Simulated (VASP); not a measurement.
Runs of VASP 6.6.1 on BaCu. It takes space group Fm-3m (No. 225, cubic). The conventional cell has a = 5.975 Å, b = 5.975 Å, c = 5.975 Å, α = 90.00°, β = 90.00°, γ = 90.00°. Around Ba (site symmetry m-3m) lie 6 Cu at 2.99 Å. Cu (site symmetry m-3m) is surrounded by 6 Ba at 2.99 Å. The cell was built by a generator and needn't be a form met in nature.

| level | potentials or basis | further INCAR settings | pressure (GPa) |
| --- | --- | --- | --- |
| r2SCAN | VASP PAW PBE potentials, release 64 (Ba_sv, Cu) | ALGO = Normal; EDIFF = 1e-07 | (a) |
| TPSS | VASP PAW PBE potentials, release 64 (Ba_sv, Cu) | ALGO = Normal; EDIFF = 1e-07 | 10.7 |
| SCAN | VASP PAW PBE potentials, release 64 (Ba_sv, Cu) | ALGO = Normal; EDIFF = 1e-07 | 11.2 |
| revPBE | VASP PAW PBE potentials, release 64 (Ba_sv, Cu) | ALGO = Fast; EDIFF = 1e-07 | 13.3 |
| LDA | VASP PAW LDA potentials, release 64 (Ba_sv, Cu) | ALGO = Fast; EDIFF = 1e-07 | (b) |
| RPBE | VASP PAW PBE potentials, release 64 (Ba_sv, Cu) | ALGO = Fast; EDIFF = 1e-07 | 13.7 |
| PBEsol | VASP PAW PBE potentials, release 64 (Ba_sv, Cu) | ALGO = Fast; EDIFF = 1e-07 | 9.0 |
| AM05 | VASP PAW PBE potentials, release 64 (Ba_sv, Cu) | ALGO = Fast; EDIFF = 1e-07 | 9.5 |
| BLYP | VASP PAW PBE potentials, release 64 (Ba_sv, Cu) | ALGO = Fast; EDIFF = 1e-07 | 15.2 |
| PW91 | VASP PAW PBE potentials, release 64 (Ba_sv, Cu) | ALGO = Fast; EDIFF = 1e-07 | 11.8 |

Alike in all rows: task band structure; no spin polarisation; cell as given; k mesh 8 × 8 × 8; cutoff (eV) 520; smearing fermi-dirac 0.05 eV.

Fill in the values left out.

(a) 11.7; (b) 7.2.

Caveats: the PAW data sets were made with another functional, which shifts forces and pressure a little (some runs).

Runs at the PBE level aren't shown here.

Cost: 10 timed runs behind this (inputs of 2 atoms) took 75 s to 3.6 min of wall time each (median 94 s), on one MPI rank of Intel Xeon Platinum 8488C (Sapphire Rapids). For example: LDA band structure, 75 s; RPBE band structure, 79 s; AM05 band structure, 90 s; PW91 band structure, 98 s; r2SCAN band structure, 3 min; TPSS band structure, 3.6 min. Launch command: `mpirun -np 1 vasp_std > vasp.out`. The times give a sense of scale, and aren't a controlled comparison. The hosts were shared, so the times are rough.
